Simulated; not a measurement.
## Relaxation: Eu2H6Pt

input.yaml:

```yaml
crystal:
  lattice:
    - [5.677953, 0.020647, -0.018726]
    - [-2.821095, 4.845413, 0.059747]
    - [-0.013945, 0.043324, 4.164504]
  atoms:
    - { symbol: Eu, position: [0.330182, 0.668512, 0.270557] }
    - { symbol: Eu, position: [0.65811, 0.328451, 0.75729] }
    - { symbol: Pt, position: [0.99907, 0.007315, 0.996237] }
    - { symbol: H, position: [0.810267, 0.183501, 0.236452] }
    - { symbol: H, position: [0.810049, 0.643109, 0.248256] }
    - { symbol: H, position: [0.352379, 0.173798, 0.226376] }
    - { symbol: H, position: [0.156552, 0.799424, 0.761232] }
    - { symbol: H, position: [0.644588, 0.813829, 0.755312] }
    - { symbol: H, position: [0.176822, 0.355637, 0.74857] }
kpoints:
  mp_grid: { grid: [4, 4, 4], shift: [0.0, 0.5, 0.0] }
magnetization:
  spin_polarized: true
scf:
  occupations: { method: fermi_dirac, width: 0.0282 }
  lower_state_search: "off"
hamiltonian:
  pseudopotentials: { kind: paw }
  xc: pbe
basis:
  ecutwfc: 420
  fft_grid_basis: typed
relax:
  max_steps: 60
  cell: { p_target: 5.0 }
output:
  forces: true
  stress: true
  eigenvalues: true
  bader: false
  populations: true
  elf: true
  write_potential: true
  volumetric_format: npy
  dos:
    e_range: [-12, 8]
    de: 0.05
    projected: { site_lists: { Eu: [Eu], H: [H], Pt: [Pt] } }
  write_density: true
checkpoint:
  read: saved_state
```

The command:

```bash
dft run input.yaml --threads 2 --pin off --max-ram 4096MiB --backend cpu --events-out ev --progress --plain --runs-dir out
```

Origin of the cell: a cell with some sites substituted, so it need not be a known compound.

The saved state is a converged single point of the same cell, with its larger moments on Eu1 up, Eu2 up.

Steps («new basis» is an SCF on plane waves selected anew at the same cell):

| step | ΔH (meV/atom) | max force component (eV/Å) | P (GPa) | volume (Å³) | SCF iterations | step was |
| --- | --- | --- | --- | --- | --- | --- |
| 1 | 0.0 | 0.839 | -9.73 | 114.80 | 10 | accepted |
| 2 | -146.5 | 0.513 | -2.69 | 102.12 | 12 | accepted |
| 3 | -191.7 | 0.239 | 7.32 | 93.50 | 12 | accepted |
| 4 | -197.5 | 0.108 | 5.78 | 94.55 | 9 | accepted |
| 5 | -198.2 | 0.077 | 5.27 | 95.39 | 9 | accepted |
| 6 | -198.3 | 0.086 | 4.95 | 95.55 | 9 | accepted |
| 7 | -198.5 | 0.014 | 5.05 | 95.62 | 9 | accepted |
| 8 | -198.5 | 0.003 | 5.01 | 95.64 | 9 | accepted |
| 9 | -197.0 | 0.003 | 4.91 | 95.64 | 10 | new basis |
| 10 | -197.1 | 0.002 | 5.00 | 95.55 | 8 | accepted |
| 11 | -197.1 | 0.002 | 5.00 | 95.55 | 8 | new basis |

Before:

Space group P1 (No. 1); the run's cell has a = 5.678 Å, b = 5.607 Å, c = 4.165 Å, α = 88.78°, β = 90.38°, γ = 120.00°. Shortest distances: H–Pt 1.96 Å, Eu–H 2.45 Å, H–H 2.55 Å, Eu–Pt 3.37 Å.

After:

Space group C2/m (No. 12); the run's cell has a = 5.103 Å, b = 5.079 Å, c = 4.264 Å, α = 89.73°, β = 90.01°, γ = 120.16°. Shortest distances: H–Pt 1.77 Å, H–H 2.44 Å, Eu–H 2.54 Å, Eu–Pt 3.14 Å, Eu–Eu 3.55 Å.

```xyz
9
Lattice="5.1025 -0.0004 -0.0014 -2.5515 4.3915 0.0159 0.0005 0.0079 4.2642" Properties=species:S:1:pos:R:3 pbc="T T T"
Eu   -0.0277    2.9174    1.1420
Eu    2.5239    1.4558    3.1369
Pt    5.0754   -0.0054    4.2629
H     3.7855    0.7295    0.9723
H     2.5236    2.8870    0.9752
H     1.2627    0.7302    0.9724
H    -1.2893    3.6437    3.3065
H     1.2335    3.6431    3.3065
H    -0.0274    1.4863    3.3037
```

```
Enthalpy lowered by                                     : 197.1 meV/atom
Volume change                                           : -16.77 %
Final pressure                                          : 5.00 GPa
Relaxation steps listed                                 : 11
Gap on the mesh                                         : none (metal)
Site moments at the end (small spheres, which read low) : Eu1 +6.6, Eu2 +6.6 μB
Total moment                                            : 14.26 μB
```

Caveats: f shells without a U or exact exchange are poorly placed; no spin-orbit coupling, though heavy elements are present; the k mesh is coarse if the cell is a metal; the magnetic state was chosen at the start cell and may not be the lowest after relaxing.

Time: 370 s of wall time on 2 CPU thread(s) of a shared host, from a saved density.
